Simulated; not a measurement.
The calculation used DFT PBE, scalar-relativistic, plane waves, PAW. Each cell gets a short relaxation within its symmetry: 420 eV, a coarse mesh through Γ, smearing of 0.2 eV, at most 16 steps to 0.08 eV/Å and 0.8 GPa. Magnetic atoms start with parallel moments. Energies are free energies per atom, good to about 0.1 eV/atom between metallic cells, end volumes are rough, and groups of ends are read at 0.1 Å.

Two trial cells of MnNbB3, not yet relaxed:

Cell 1.

```
CELL_PARAMETERS angstrom
2.64270 -2.74137 0.00000
2.64270 2.74137 0.00000
0.00000 0.00000 3.80427
ATOMIC_POSITIONS crystal
Mn 0.50000 0.50000 0.50000
Nb 0.00000 0.00000 0.00000
B 0.67269 0.32731 0.00000
B 0.32731 0.67269 0.00000
B 0.00000 0.00000 0.50000
```

Cell 2.

```
CELL_PARAMETERS angstrom
3.40994 0.00000 0.00000
0.00000 3.40994 0.00000
0.00000 0.00000 4.43564
ATOMIC_POSITIONS crystal
Mn 0.50000 0.50000 0.04871
Nb 0.00000 0.00000 0.47617
B 0.00000 0.00000 0.85630
B 0.50000 0.00000 0.33041
B 0.00000 0.50000 0.33041
```

Task: Compare their energies before and after the relaxation.

Result: As given, cell 1 is lower by 0.83 eV/atom. Relaxed, cell 2 is lower by 0.53 eV/atom, so the order turns round. Cell 1 goes from Cmmm at 11.0 Å³/atom to Cmmm at 11.6 Å³/atom and gains 1.13 eV/atom. Cell 2 goes from P4mm at 10.3 Å³/atom to P4mm at 9.3 Å³/atom and gains 2.49 eV/atom. The closest pair in cell 1 goes from Nb–B at 1.79 Å to B–B at 1.58 Å. The closest pair in cell 2 goes from Nb–B at 1.69 Å to B–B at 1.80 Å. At the end: counting B atoms around Mn and Nb (those within 1.25 times the shortest such distance or 1.15 times the sum of covalent radii; a plus sign parts nearer from farther groups), cell 1 has Mn 6, Nb 8 and cell 2 has Mn 8, Nb 4+1+1. Cell 1 holds B–B pairs (shortest 1.58 Å); cell 2 holds B–B nets (shortest 1.80 Å).

Other magnetic orders may lie lower.

Cost: of two of the runs behind this (PBE cell relaxation; inputs of 5 atoms), the shorter needed 49 s of wall time and the longer 2.3 min, on one thread of Intel Xeon at 2.7 GHz. Launch command: `dft run input.yaml --threads 1 --pin off --max-ram 2560MiB --backend cpu --events-out ev --progress --plain --runs-dir out`. The hosts were shared, so the times are rough. The program was a development build.
